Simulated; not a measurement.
Rocksalt AgF, relaxed with r2SCAN, was run under altered settings. All numbers are computed, without spin polarisation but where a row says otherwise.

```
CELL_PARAMETERS angstrom
0.00000 2.45989 2.45989
2.45989 0.00000 2.45989
2.45989 2.45989 0.00000
ATOMIC_POSITIONS crystal
Ag 0.00000 0.00000 0.00000
F 0.50000 0.50000 0.50000
```

The base run's other keys:
```yaml
kpoints:
  mp_grid: { grid: [4, 4, 4] }
hamiltonian:
  xc: hse06
scf:
  occupations: { method: fermi_dirac, width: 0.02 }
  n_extra_bands: 4
```

It takes 17 iterations with 561 plane waves at 420 eV and 8 k points, and leaves a mean stress of +3.36 GPa. The gap over this mesh is 1.361 eV. It ran on 4 threads of Arm Neoverse V1 (shared host).

Outcomes, with energy and stress as changes against the base:

| setting | outcome | ΔF (meV/atom) | Δ mean stress (GPa) | gap on the mesh (eV) | iterations | wall time |
| --- | --- | --- | --- | --- | --- | --- |
| PBE hybrid, exx coeff 0.5, omega 0.1 1/Å | converged | – | -1.2 | 4.184 | 23 | 3.8 s |
| PBE hybrid, exx coeff 0.5, omega 0.5 1/Å | converged | – | -0.8 | 1.969 | 20 | 3.7 s |
| scf.exx.ecutfock_ratio: 4 | converged | 0.0 | 0.0 | 1.361 | 17 | 3.1 s |
| PBE hybrid, exx coeff 0.05, unscreened | converged, warned | – | +0.5 | none | 15 | 2.8 s |
| basis.ecutwfc: 350 | converged, warned | +42 | 0.0 | 1.359 | 17 | 2.9 s |
| basis.xc_grid: 3 | converged | 0.0 | 0.0 | 1.361 | 17 | 3.3 s |

A dash marks a value that wasn't obtained or can't be compared. Stress is positive in compression. The base took 3.3 s.

- PBE hybrid, exx coeff 0.5, omega 0.1 1/Å. That is 50 % exact exchange, screened with ω = 0.1 1/Å, against HSE06's 25 % screened at 0.208 1/Å. The mean stress moves by -1.2 GPa and the gap on the mesh by +2.824 eV (to 4.184). Totals of different functionals aren't comparable. The program warns that on this mesh the truncation of the exchange isn't bounded, so part of the change can be an error of the mesh.
- PBE hybrid, exx coeff 0.5, omega 0.5 1/Å. That is 50 % exact exchange, screened with ω = 0.5 1/Å, against HSE06's 25 % screened at 0.208 1/Å. The mean stress moves by -0.8 GPa and the gap on the mesh by +0.609 eV (to 1.969). Totals of different functionals aren't comparable.
- PBE hybrid, exx coeff 0.05, unscreened. That is 5 % exact exchange, at all ranges, against HSE06's 25 % screened at 0.208 1/Å. The mean stress moves by +0.5 GPa and the gap on the mesh by -1.495 eV (no gap is left). Totals of different functionals aren't comparable. Warned: filled band counts differ across k points.
- basis.ecutwfc: 350. 459 plane waves in place of 561. The free energy moves by +42 meV an atom, the mean stress by 0.0 GPa and the gap on the mesh by -0.002 eV (to 1.359). The basis is too small: these are errors of the cutoff. Warned: cutoff below recommended.

Within 1 meV an atom, 0.1 GPa and 0.005 eV of the base stay: scf.exx.ecutfock_ratio: 4; basis.xc_grid: 3.

Spin-orbit coupling is left out.

The stress of a hybrid is loosely converged in these runs.

The meshes of the hybrids are coarse, so their gaps aren't converged to the digits shown.
